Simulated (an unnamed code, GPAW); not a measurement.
## A script for CdBr$_{2}$ (PBE in single-zeta orbitals)

These are simulated results from GPAW 26.7.0, not measurements. The cell was built from a prototype and was relaxed with r2SCAN in plane waves (unnamed code). Not every such cell is a known phase. All runs are without spin polarisation.

Space group Fm-3m (No. 225), cubic; conventional cell a = 6.941 Å, 27.86 Å³ an atom. Cd has 8 Br at 3.01 Å; Br has 4 Cd at 3.01 Å.

The basis is minimal: single zeta, one radial function for each shell that the log's basis lists. It describes the filled bands fairly and the empty ones poorly.

Input script:

```python
import json
from ase import Atoms
from gpaw import GPAW, PW, FermiDirac

atoms = Atoms(['Cd', 'Br', 'Br'],
              cell=[[0.0, 3.47042942, 3.47042942], [3.47042942, 0.0, 3.47042942], [3.47042942, 3.47042942, 0.0]],
              scaled_positions=[[0.0, 0.0, 0.0], [0.25, 0.25, 0.25], [0.75, 0.75, 0.75]],
              pbc=True)
calc = GPAW(mode='lcao', basis='sz(dzp)', h=0.2, xc='PBE', kpts={'size': (4, 4, 4), 'gamma': True},
            occupations=FermiDirac(0.02), maxiter=100, legacy_gpaw=True, txt='gpaw.txt')
atoms.calc = calc
res = {'energy': atoms.get_potential_energy(force_consistent=True)}
res['electrons'] = calc.get_number_of_electrons()
res['k'] = calc.get_ibz_k_points().tolist()
res['levels'] = [calc.get_eigenvalues(kpt=i).tolist() for i in range(len(res['k']))]
points = [[0.0, 0.0, 0.0], [0.5, 0.0, 0.5], [0.625, 0.25, 0.625], [0.375, 0.375, 0.75], [0.5, 0.5, 0.5], [0.5, 0.25, 0.75], [0.0, 0.5, 0.5]]
bands = calc.fixed_density(kpts=points, symmetry='off', txt='bands.txt')
res['points'] = [bands.get_eigenvalues(kpt=i).tolist() for i in range(len(points))]
json.dump(res, open('results.json', 'w'))
print('free energy (eV):', round(res['energy'], 5))
```

Command: `python run.py`.

The log gpaw.txt, trimmed of paths, versions and times, then the last line on the terminal. An iter line gives the energy in eV and the logarithms of the changes of orbitals (plane waves alone) and density (c: converged):

```
___ ___ ___ _ _ _
 |   |   |_  | | | |

 | | | | | . | | | |

 |__ |  _|___|_____|  26.7.0
 |___|_|

Input parameters:
  basis: sz(dzp)
  h: 0.2
  kpts: {gamma: True,
         size: (4, 4, 4)}
  maxiter: 100
  mode: lcao
  occupations: {fixmagmom: False,
                name: fermi-dirac,
                width: 0.02}
  xc: PBE

System changes: positions, numbers, cell, pbc, initial_charges, initial_magmoms

Initialize ...

species:
  Cd:
    name:    Cadmium
    Z:       48.0
    valence: 12
    core:    36
    charge:  0.0  # [|e|]
    compensation charges:
      type: gauss
      rc: 0.38  # [Å]
      lmax: 2
    cutoffs:
      filter: 2.12  # [Å]
      core: 2.62  # [Å]
    projectors
    | kind |    occ | energy [eV] | rcut [Å] |

    |------|--------|-------------|----------|

    |   5s |  2.000 |      -5.655 |    1.191 |

    |   5p |  0.000 |      -1.186 |    1.228 |

    |   4d | 10.000 |     -11.739 |    1.164 |

    |    s |        |      21.556 |    1.191 |

    |    p |        |      26.026 |    1.228 |

    |    d |        |      15.473 |    1.164 |

    LCAO basis set for Cd:
      Name: sz(dzp)
      Number of radial functions: 3
      Number of spherical harmonics: 9
        l=0, rc=8.5781 Bohr: 5s-sz confined orbital
        l=1, rc=12.6406 Bohr: 5p-sz confined orbital
        l=2, rc=4.9062 Bohr: 4d-sz confined orbital
      Number of RI-basis functions 0

  Br:
    name:    Bromine
    Z:       35.0
    valence: 7
    core:    28
    charge:  0.0  # [|e|]
    compensation charges:
      type: gauss
      rc: 0.35  # [Å]
      lmax: 2
    cutoffs:
      filter: 1.98  # [Å]
      core: 2.38  # [Å]
    projectors
    | kind |    occ | energy [eV] | rcut [Å] |

    |------|--------|-------------|----------|

    |   4s |  2.000 |     -20.121 |    1.111 |

    |   4p |  5.000 |      -7.861 |    1.111 |

    |    s |        |       7.091 |    1.111 |

    |    p |        |      19.351 |    1.111 |

    |    d |        |       0.000 |    1.111 |

    LCAO basis set for Br:
      Name: sz(dzp)
      Number of radial functions: 2
      Number of spherical harmonics: 4
        l=0, rc=5.3594 Bohr: 4s-sz confined orbital
        l=1, rc=6.8125 Bohr: 4p-sz confined orbital
      Number of RI-basis functions 0

Reference energy: -293977.613795  # eV

Spin-paired calculation

Convergence criteria:
 Maximum [total energy] change in last 3 cyles: 0.0005 eV / valence electron
 Maximum integral of absolute [dens]ity change: 0.0001 electrons / valence electron
 Maximum integral of absolute [eigenst]ate change: 4e-08 eV^2 / valence electron
 Maximum number of scf [iter]ations: 100
 (Square brackets indicate name in SCF output, whereas a 'c' in
 the SCF output indicates the quantity has converged.)

Symmetries present (total): 48

  ( 1  0  0)  ( 1  0  0)  ( 1  0  0)  ( 1  0  0)  ( 1  0 -1)  ( 1  0 -1)
  ( 1  0 -1)  ( 1 -1  0)  ( 0  1  0)  ( 0  0  1)  ( 1  0  0)  ( 1 -1  0)
  ( 1 -1  0)  ( 1  0 -1)  ( 0  0  1)  ( 0  1  0)  ( 1 -1  0)  ( 1  0  0)

  ( 1  0 -1)  ( 1  0 -1)  ( 1 -1  0)  ( 1 -1  0)  ( 1 -1  0)  ( 1 -1  0)
  ( 0  1 -1)  ( 0  0 -1)  ( 1  0  0)  ( 1  0 -1)  ( 0 -1  1)  ( 0 -1  0)
  ( 0  0 -1)  ( 0  1 -1)  ( 1  0 -1)  ( 1  0  0)  ( 0 -1  0)  ( 0 -1  1)

  ( 0  1  0)  ( 0  1  0)  ( 0  1  0)  ( 0  1  0)  ( 0  1 -1)  ( 0  1 -1)
  ( 1  0  0)  ( 0  1 -1)  ( 0  0  1)  (-1  1  0)  ( 1  0 -1)  ( 0  1  0)
  ( 0  0  1)  (-1  1  0)  ( 1  0  0)  ( 0  1 -1)  ( 0  0 -1)  (-1  1  0)

  ( 0  1 -1)  ( 0  1 -1)  ( 0  0  1)  ( 0  0  1)  ( 0  0  1)  ( 0  0  1)
  ( 0  0 -1)  (-1  1  0)  ( 1  0  0)  ( 0  1  0)  ( 0 -1  1)  (-1  0  1)
  ( 1  0 -1)  ( 0  1  0)  ( 0  1  0)  ( 1  0  0)  (-1  0  1)  ( 0 -1  1)

  ( 0  0 -1)  ( 0  0 -1)  ( 0  0 -1)  ( 0  0 -1)  ( 0 -1  1)  ( 0 -1  1)
  ( 1  0 -1)  ( 0  1 -1)  ( 0 -1  0)  (-1  0  0)  ( 1 -1  0)  ( 0  0  1)
  ( 0  1 -1)  ( 1  0 -1)  (-1  0  0)  ( 0 -1  0)  ( 0 -1  0)  (-1  0  1)

  ( 0 -1  1)  ( 0 -1  1)  ( 0 -1  0)  ( 0 -1  0)  ( 0 -1  0)  ( 0 -1  0)
  ( 0 -1  0)  (-1  0  1)  ( 1 -1  0)  ( 0  0 -1)  ( 0 -1  1)  (-1  0  0)
  ( 1 -1  0)  ( 0  0  1)  ( 0 -1  1)  (-1  0  0)  ( 1 -1  0)  ( 0  0 -1)

  (-1  1  0)  (-1  1  0)  (-1  1  0)  (-1  1  0)  (-1  0  1)  (-1  0  1)
  ( 0  1  0)  ( 0  1 -1)  (-1  0  1)  (-1  0  0)  ( 0  0  1)  ( 0 -1  1)
  ( 0  1 -1)  ( 0  1  0)  (-1  0  0)  (-1  0  1)  ( 0 -1  1)  ( 0  0  1)

  (-1  0  1)  (-1  0  1)  (-1  0  0)  (-1  0  0)  (-1  0  0)  (-1  0  0)
  (-1  1  0)  (-1  0  0)  ( 0  0 -1)  ( 0 -1  0)  (-1  1  0)  (-1  0  1)
  (-1  0  0)  (-1  1  0)  ( 0 -1  0)  ( 0  0 -1)  (-1  0  1)  (-1  1  0)

64 k-points: 4 x 4 x 4 Monkhorst-Pack grid + [1/8,1/8,1/8]
8 k-points in the irreducible part of the Brillouin zone
       k-points in crystal coordinates                weights
   0:     0.00000000    0.00000000    0.00000000          1/64
   1:     0.25000000    0.25000000    0.00000000          6/64
   2:     0.25000000    0.25000000    0.25000000          8/64
   3:     0.50000000    0.25000000   -0.25000000          6/64
   4:     0.50000000    0.25000000    0.25000000         12/64
   5:     0.50000000    0.50000000    0.00000000          3/64
   6:     0.50000000    0.50000000    0.25000000         24/64
   7:     0.50000000    0.50000000    0.50000000          4/64

Wave functions: LCAO
  Diagonalizer: Serial LAPACK
  Atomic Correction: dense with blas
  Data-type: complex

Occupation numbers: Fermi-Dirac:
  width: 0.0200  # eV

Eigensolver
   LCAO using direct dense diagonalizer

Densities:
  Coarse grid: 20*20*20 grid
  Fine grid: 40*40*40 grid
  Total Charge: 0.000000

Density mixing:
  Method: separate
  Backend: msr1
  Linear mixing parameter: 0.05
  old densities: 10
  Width of damping distribution: 1.1
  Damping of long wavelength oscillations: 20

Hamiltonian:
  XC and Coulomb potentials evaluated on a 40*40*40 grid
  Using the PBE Exchange-Correlation functional
  Interpolation: tri-quintic (5. degree polynomial)
  Poisson solver: FastPoissonSolver using
    Stencil: 12*3+1=37 point O(h^6) finite-difference Laplacian
    FFT axes: [np.int64(0), np.int64(1), np.int64(2)]
    FST axes: []

XC parameters: PBE with 2 nearest neighbor stencil

Total number of cores used: 1

Number of atoms: 3
Number of atomic orbitals: 17
Number of bands in calculation: 17
Number of valence electrons: 26
Bands to converge: occupied
Positions:
   0 Cd     0.000000    0.000000    0.000000    ( 0.0000,  0.0000,  0.0000)
   1 Br     1.735215    1.735215    1.735215    ( 0.0000,  0.0000,  0.0000)
   2 Br     5.205644    5.205644    5.205644    ( 0.0000,  0.0000,  0.0000)

Unit cell:
           periodic     x           y           z      points  spacing
  1. axis:    yes    0.000000    3.470429    3.470429    20     0.2004
  2. axis:    yes    3.470429    0.000000    3.470429    20     0.2004
  3. axis:    yes    3.470429    3.470429    0.000000    20     0.2004

  Lengths:   4.907928   4.907928   4.907928
  Angles:   60.000000  60.000000  60.000000

Effective grid spacing dv^(1/3) = 0.2186

iter:   1    -4.747367        c
iter:   2    -4.693651        c -1.26
iter:   3    -4.409960        c -1.29
iter:   4    -4.404942        c -2.06
iter:   5    -4.403988c       c -2.38
iter:   6    -4.403986c       c -3.51
iter:   7    -4.403985c       c -4.31c

Converged after 7 iterations.

Energy contributions relative to reference atoms: (reference = -293977.613795)

Kinetic:        +48.761379
Potential:      -42.151719
External:        +0.000000
XC:             -11.194199
Entropy (-ST):   -0.000190
Local:           +0.180650
SIC:             +0.000000
--------------------------
Free energy:     -4.404080
Extrapolated:    -4.403985

Showing only first 2 kpts
 Kpt  Band  Eigenvalues  Occupancy
  0    11      2.07582    2.00000
  0    12      2.07838    2.00000
  0    13      3.18841    0.05309
  0    14      8.48618    0.00000

  1    11      2.50573    2.00000
  1    12      2.50749    2.00000
  1    13      5.03495    0.00000
  1    14      8.14043    0.00000

Fermi level: 3.11637

Gap: 0.185 eV
Transition (v -> c):
  (s=0, k=5, n=12, [0.50, 0.50, 0.00]) -> (s=0, k=0, n=13, [0.00, 0.00, 0.00])
Direct/indirect transitions are different
Direct gap: 1.110 eV
Transition at: (s=0, k=0, n=12, [0.00, 0.00, 0.00])

free energy (eV): -4.40408
```

The gap in the log is over the mesh alone; results.json adds the listed points. PBE in single-zeta orbitals gives a gap of 0.19 eV. On the same cell, plane-wave PBE (unnamed code, 6×6×6 k points and the special points) gives a gap of 0.31 eV and r2SCAN a gap of 0.93 eV; on shared hosts these took about 2.5 and 6.2 core-seconds on the 3-atom cell. Semilocal gaps usually lie below measured ones.

Spin-orbit coupling is left out.
